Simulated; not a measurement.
This is a relaxation of cell and atoms with the program on In2O3 in the borrowed K2P3 type (No. 69); the level of theory is PBEsol. The start is a rough guess from atomic radii.

```yaml
crystal:
  lattice:
    - [0.0, 3.57589976, 5.45134755]
    - [3.28744422, 0.0, 5.45134755]
    - [3.28744422, 3.57589976, 0.0]
  atoms:
    - { symbol: In, position: [0.75, 0.75, 0.75] }
    - { symbol: In, position: [0.25, 0.25, 0.25] }
    - { symbol: In, position: [0.27281933, 0.72718067, 0.27281933] }
    - { symbol: In, position: [0.72718067, 0.27281933, 0.72718067] }
    - { symbol: O, position: [0.14074456, 0.70845004, 0.85925544] }
    - { symbol: O, position: [0.29154996, 0.85925544, 0.70845004] }
    - { symbol: O, position: [0.85925544, 0.29154996, 0.14074456] }
    - { symbol: O, position: [0.70845004, 0.14074456, 0.29154996] }
    - { symbol: O, position: [0.84849642, 0.84849642, 0.15150358] }
    - { symbol: O, position: [0.15150358, 0.15150358, 0.84849642] }
kpoints:
  mp_grid: { grid: [6, 6, 6] }
hamiltonian:
  xc: pbesol
scf:
  occupations: { method: fermi_dirac, width: 0.03 }
relax:
  f_tol: 0.01
  cell: {}
  max_steps: 120
output:
  write_density: true
  write_potential: true
  elf: true
  volumetric_format: npy
```

Of the 31 recorded frames of the trajectory, 15 are shown, each with fractional positions and then forces in eV/Å along x, y and z. The last, and any step after a large change of cell, is solved on a basis re-selected at its cell; pressure is positive in compression.

Step 1: energy 0.0 meV/atom from step 1, largest force component 3.074 eV/Å, pressure +27.11 GPa; a = 6.520 Å, b = 6.366 Å, c = 4.857 Å, α = 69.54°, β = 66.18°, γ = 44.27°
```
In 0.7500 0.7500 0.7500     0.000   0.000   0.000
In 0.2500 0.2500 0.2500     0.000   0.000   0.000
In 0.2728 0.7272 0.2728     0.000   0.722   0.000
In 0.7272 0.2728 0.7272     0.000  -0.722   0.000
O  0.1407 0.7085 0.8593    -2.386   0.000  -1.984
O  0.2915 0.8593 0.7085    -2.386   0.000   1.984
O  0.8593 0.2915 0.1407     2.386   0.000   1.984
O  0.7085 0.1407 0.2915     2.386   0.000  -1.984
O  0.8485 0.8485 0.1515     0.000   0.000  -3.074
O  0.1515 0.1515 0.8485     0.000   0.000   3.074
```

Step 2: energy -199.6 meV/atom from step 1, largest force component 1.565 eV/Å, pressure +6.02 GPa; a = 6.785 Å, b = 6.642 Å, c = 5.068 Å, α = 69.33°, β = 66.33°, γ = 44.33°
```
In 0.7500 0.7500 0.7500     0.000   0.000   0.000
In 0.2500 0.2500 0.2500     0.000   0.000   0.000
In 0.2746 0.7254 0.2746     0.000   0.092   0.000
In 0.7254 0.2746 0.7254     0.000  -0.092   0.000
O  0.1401 0.7056 0.8599    -1.117   0.000  -1.285
O  0.2944 0.8599 0.7056    -1.117   0.000   1.285
O  0.8599 0.2944 0.1401     1.117   0.000   1.285
O  0.7056 0.1401 0.2944     1.117   0.000  -1.285
O  0.8454 0.8454 0.1546     0.000   0.000  -1.565
O  0.1546 0.1546 0.8454     0.000   0.000   1.565
```

Step 3: energy -306.5 meV/atom from step 1, largest force component 1.644 eV/Å, pressure -1.81 GPa; a = 6.865 Å, b = 6.835 Å, c = 5.058 Å, α = 68.65°, β = 68.02°, γ = 43.33°
```
In 0.7500 0.7500 0.7500     0.000   0.000   0.000
In 0.2500 0.2500 0.2500     0.000   0.000   0.000
In 0.2775 0.7225 0.2775     0.000  -0.318   0.000
In 0.7225 0.2775 0.7225     0.000   0.318   0.000
O  0.1390 0.7001 0.8610    -1.179   0.000  -1.441
O  0.2999 0.8610 0.7001    -1.179   0.000   1.441
O  0.8610 0.2999 0.1390     1.179   0.000   1.441
O  0.7001 0.1390 0.2999     1.179   0.000  -1.441
O  0.8390 0.8390 0.1610     0.000   0.000  -1.644
O  0.1610 0.1610 0.8390     0.000   0.000   1.644
```

Step 4: energy -503.4 meV/atom from step 1, largest force component 2.559 eV/Å, pressure -5.65 GPa; a = 6.876 Å, b = 6.930 Å, c = 4.928 Å, α = 68.50°, β = 69.67°, γ = 41.82°
```
In 0.7500 0.7500 0.7500     0.000   0.000   0.000
In 0.2500 0.2500 0.2500     0.000   0.000   0.000
In 0.2723 0.7277 0.2723     0.000  -0.419   0.000
In 0.7277 0.2723 0.7277     0.000   0.419   0.000
O  0.1431 0.6874 0.8569    -1.988   0.000  -1.244
O  0.3126 0.8569 0.6874    -1.988   0.000   1.244
O  0.8569 0.3126 0.1431     1.988   0.000   1.244
O  0.6874 0.1431 0.3126     1.988   0.000  -1.244
O  0.8321 0.8321 0.1679     0.000   0.000  -2.559
O  0.1679 0.1679 0.8321     0.000   0.000   2.559
```

Step 5: energy -830.4 meV/atom from step 1, largest force component 2.332 eV/Å, pressure -8.99 GPa; a = 6.807 Å, b = 6.938 Å, c = 4.797 Å, α = 68.12°, β = 71.05°, γ = 40.84°
```
In 0.7500 0.7500 0.7500     0.000   0.000   0.000
In 0.2500 0.2500 0.2500     0.000   0.000   0.000
In 0.2649 0.7351 0.2649     0.000  -0.472   0.000
In 0.7351 0.2649 0.7351     0.000   0.472   0.000
O  0.1512 0.6633 0.8488    -1.794   0.000  -0.554
O  0.3367 0.8488 0.6633    -1.794   0.000   0.554
O  0.8488 0.3367 0.1512     1.794   0.000   0.554
O  0.6633 0.1512 0.3367     1.794   0.000  -0.554
O  0.8181 0.8181 0.1819     0.000   0.000  -2.332
O  0.1819 0.1819 0.8181     0.000   0.000   2.332
```

Step 6: energy -1108.6 meV/atom from step 1, largest force component 2.379 eV/Å, pressure -9.11 GPa; a = 6.690 Å, b = 6.899 Å, c = 4.671 Å, α = 67.51°, β = 72.32°, γ = 40.17°
```
In 0.7500 0.7500 0.7500     0.000   0.000   0.000
In 0.2500 0.2500 0.2500     0.000   0.000   0.000
In 0.2607 0.7393 0.2607     0.000  -0.165   0.000
In 0.7393 0.2607 0.7393     0.000   0.165   0.000
O  0.1609 0.6448 0.8391    -2.121   0.000  -0.252
O  0.3552 0.8391 0.6448    -2.121   0.000   0.252
O  0.8391 0.3552 0.1609     2.121   0.000   0.252
O  0.6448 0.1609 0.3552     2.121   0.000  -0.252
O  0.8062 0.8062 0.1938     0.000   0.000  -2.379
O  0.1938 0.1938 0.8062     0.000   0.000   2.379
```

Step 7: energy -1347.8 meV/atom from step 1, largest force component 1.852 eV/Å, pressure -4.97 GPa; a = 6.605 Å, b = 6.881 Å, c = 4.538 Å, α = 67.09°, β = 73.65°, γ = 39.26°
```
In 0.7500 0.7500 0.7500     0.000   0.000   0.000
In 0.2500 0.2500 0.2500     0.000   0.000   0.000
In 0.2579 0.7421 0.2579     0.000  -0.111   0.000
In 0.7421 0.2579 0.7421     0.000   0.111   0.000
O  0.1725 0.6260 0.8275    -1.852   0.000   0.478
O  0.3740 0.8275 0.6260    -1.852   0.000  -0.478
O  0.8275 0.3740 0.1725     1.852   0.000  -0.478
O  0.6260 0.1725 0.3740     1.852   0.000   0.478
O  0.7951 0.7951 0.2049     0.000   0.000  -1.125
O  0.2049 0.2049 0.7951     0.000   0.000   1.125
```

Step 24: energy -1760.9 meV/atom from step 1, largest force component 0.006 eV/Å, pressure +0.45 GPa; a = 6.059 Å, b = 6.762 Å, c = 5.054 Å, α = 59.64°, β = 74.34°, γ = 46.02°
```
In 0.7500 0.7500 0.7500     0.000   0.000   0.000
In 0.2500 0.2500 0.2500     0.000   0.000   0.000
In 0.2614 0.7386 0.2614     0.000   0.004   0.000
In 0.7386 0.2614 0.7386     0.000  -0.004   0.000
O  0.2163 0.5413 0.7837    -0.004   0.000   0.002
O  0.4587 0.7837 0.5413    -0.004   0.000  -0.002
O  0.7837 0.4587 0.2163     0.004   0.000  -0.002
O  0.5413 0.2163 0.4587     0.004   0.000   0.002
O  0.8623 0.8623 0.1377     0.000   0.000   0.006
O  0.1377 0.1377 0.8623     0.000   0.000  -0.006
```

Step 25: energy -1760.8 meV/atom from step 1, largest force component 0.006 eV/Å, pressure +0.05 GPa; a = 6.056 Å, b = 6.773 Å, c = 5.075 Å, α = 59.44°, β = 74.38°, γ = 46.18°
```
In 0.7500 0.7500 0.7500     0.000   0.000   0.000
In 0.2500 0.2500 0.2500     0.000   0.000   0.000
In 0.2617 0.7383 0.2617     0.000  -0.006   0.000
In 0.7383 0.2617 0.7383     0.000   0.006   0.000
O  0.2164 0.5407 0.7836     0.001   0.000  -0.002
O  0.4593 0.7836 0.5407     0.001   0.000   0.002
O  0.7836 0.4593 0.2164    -0.001   0.000   0.002
O  0.5407 0.2164 0.4593    -0.001   0.000  -0.002
O  0.8626 0.8626 0.1374     0.000   0.000   0.003
O  0.1374 0.1374 0.8626     0.000   0.000  -0.003
```

Step 26 (rejected): energy -1760.8 meV/atom from step 1, largest force component 0.045 eV/Å, pressure +0.11 GPa; a = 6.055 Å, b = 6.775 Å, c = 5.077 Å, α = 59.40°, β = 74.40°, γ = 46.20°
```
In 0.7500 0.7500 0.7500     0.000   0.000   0.000
In 0.2500 0.2500 0.2500     0.000   0.000   0.000
In 0.2614 0.7386 0.2614     0.000   0.045   0.000
In 0.7386 0.2614 0.7386     0.000  -0.045   0.000
O  0.2164 0.5406 0.7836    -0.004   0.000   0.009
O  0.4594 0.7836 0.5406    -0.004   0.000  -0.009
O  0.7836 0.4594 0.2164     0.004   0.000  -0.009
O  0.5406 0.2164 0.4594     0.004   0.000   0.009
O  0.8627 0.8627 0.1373     0.000   0.000  -0.018
O  0.1373 0.1373 0.8627     0.000   0.000   0.018
```

Step 27: energy -1760.8 meV/atom from step 1, largest force component 0.002 eV/Å, pressure +0.02 GPa; a = 6.056 Å, b = 6.774 Å, c = 5.076 Å, α = 59.42°, β = 74.38°, γ = 46.20°
```
In 0.7500 0.7500 0.7500     0.000   0.000   0.000
In 0.2500 0.2500 0.2500     0.000   0.000   0.000
In 0.2617 0.7383 0.2617     0.000  -0.002   0.000
In 0.7383 0.2617 0.7383     0.000   0.002   0.000
O  0.2164 0.5407 0.7836     0.000   0.000  -0.001
O  0.4593 0.7836 0.5407     0.000   0.000   0.001
O  0.7836 0.4593 0.2164     0.000   0.000   0.001
O  0.5407 0.2164 0.4593     0.000   0.000  -0.001
O  0.8626 0.8626 0.1374     0.000   0.000   0.001
O  0.1374 0.1374 0.8626     0.000   0.000  -0.001
```

Step 28: energy -1760.8 meV/atom from step 1, largest force component 0.000 eV/Å, pressure 0.00 GPa; a = 6.055 Å, b = 6.775 Å, c = 5.078 Å, α = 59.41°, β = 74.39°, γ = 46.21°
```
In 0.7500 0.7500 0.7500     0.000   0.000   0.000
In 0.2500 0.2500 0.2500     0.000   0.000   0.000
In 0.2617 0.7383 0.2617     0.000   0.000   0.000
In 0.7383 0.2617 0.7383     0.000   0.000   0.000
O  0.2164 0.5406 0.7836     0.000   0.000   0.000
O  0.4594 0.7836 0.5406     0.000   0.000   0.000
O  0.7836 0.4594 0.2164     0.000   0.000   0.000
O  0.5406 0.2164 0.4594     0.000   0.000   0.000
O  0.8626 0.8626 0.1374     0.000   0.000   0.000
O  0.1374 0.1374 0.8626     0.000   0.000   0.000
```

Step 29: energy -1761.2 meV/atom from step 1, largest force component 0.000 eV/Å, pressure +0.01 GPa; a = 6.055 Å, b = 6.775 Å, c = 5.078 Å, α = 59.41°, β = 74.39°, γ = 46.21°
```
In 0.7500 0.7500 0.7500     0.000   0.000   0.000
In 0.2500 0.2500 0.2500     0.000   0.000   0.000
In 0.2617 0.7383 0.2617     0.000   0.000   0.000
In 0.7383 0.2617 0.7383     0.000   0.000   0.000
O  0.2164 0.5406 0.7836     0.000   0.000   0.000
O  0.4594 0.7836 0.5406     0.000   0.000   0.000
O  0.7836 0.4594 0.2164     0.000   0.000   0.000
O  0.5406 0.2164 0.4594     0.000   0.000   0.000
O  0.8626 0.8626 0.1374     0.000   0.000   0.000
O  0.1374 0.1374 0.8626     0.000   0.000   0.000
```

Step 30: energy -1761.1 meV/atom from step 1, largest force component 0.000 eV/Å, pressure 0.00 GPa; a = 6.055 Å, b = 6.775 Å, c = 5.079 Å, α = 59.39°, β = 74.39°, γ = 46.22°
```
In 0.7500 0.7500 0.7500     0.000   0.000   0.000
In 0.2500 0.2500 0.2500     0.000   0.000   0.000
In 0.2617 0.7383 0.2617     0.000   0.000   0.000
In 0.7383 0.2617 0.7383     0.000   0.000   0.000
O  0.2164 0.5406 0.7836     0.000   0.000   0.000
O  0.4594 0.7836 0.5406     0.000   0.000   0.000
O  0.7836 0.4594 0.2164     0.000   0.000   0.000
O  0.5406 0.2164 0.4594     0.000   0.000   0.000
O  0.8626 0.8626 0.1374     0.000   0.000   0.000
O  0.1374 0.1374 0.8626     0.000   0.000   0.000
```

Step 31: energy -1761.2 meV/atom from step 1, largest force component 0.000 eV/Å, pressure 0.00 GPa; a = 6.055 Å, b = 6.775 Å, c = 5.079 Å, α = 59.39°, β = 74.39°, γ = 46.22°
```
In 0.7500 0.7500 0.7500     0.000   0.000   0.000
In 0.2500 0.2500 0.2500     0.000   0.000   0.000
In 0.2617 0.7383 0.2617     0.000   0.000   0.000
In 0.7383 0.2617 0.7383     0.000   0.000   0.000
O  0.2164 0.5406 0.7836     0.000   0.000   0.000
O  0.4594 0.7836 0.5406     0.000   0.000   0.000
O  0.7836 0.4594 0.2164     0.000   0.000   0.000
O  0.5406 0.2164 0.4594     0.000   0.000   0.000
O  0.8626 0.8626 0.1374     0.000   0.000   0.000
O  0.1374 0.1374 0.8626     0.000   0.000   0.000
```

The walk took 27 steps and changed the volume by +0.1 %. The last SCF, on a fresh basis, lies 1761 meV an atom below the first. At the end: the symmetry is Fmmm (No. 69, orthorhombic); a = 5.754 Å, b = 8.372 Å, c = 10.655 Å in the conventional setting, 12.83 Å³ an atom. Around In lie 4 O at 2.12 Å and 2 In at 2.88 Å; around In lie 6 O at 2.10–2.32 Å and 2 In at 2.74–3.01 Å; around O lie 4 In at 2.12–2.32 Å; around O lie 2 In at 2.10 Å.

Run as `dft run input.yaml --threads 4 --pin off --max-ram 4608MiB --backend cpu --events-out ev --progress --plain --runs-dir out`. It took 3 min on 4 threads of Arm Neoverse V1, with other jobs on the host; peak host memory 0.68 GiB.

(Calculated; spin-unpolarised; the phase may be known or hypothetical.)

Where bands overlap the cell is a metal at that level, and these k meshes limit energies, forces and stress. Overlaps of a few tenths of an eV in semilocal functionals can be an artefact that a hybrid or GW lifts.
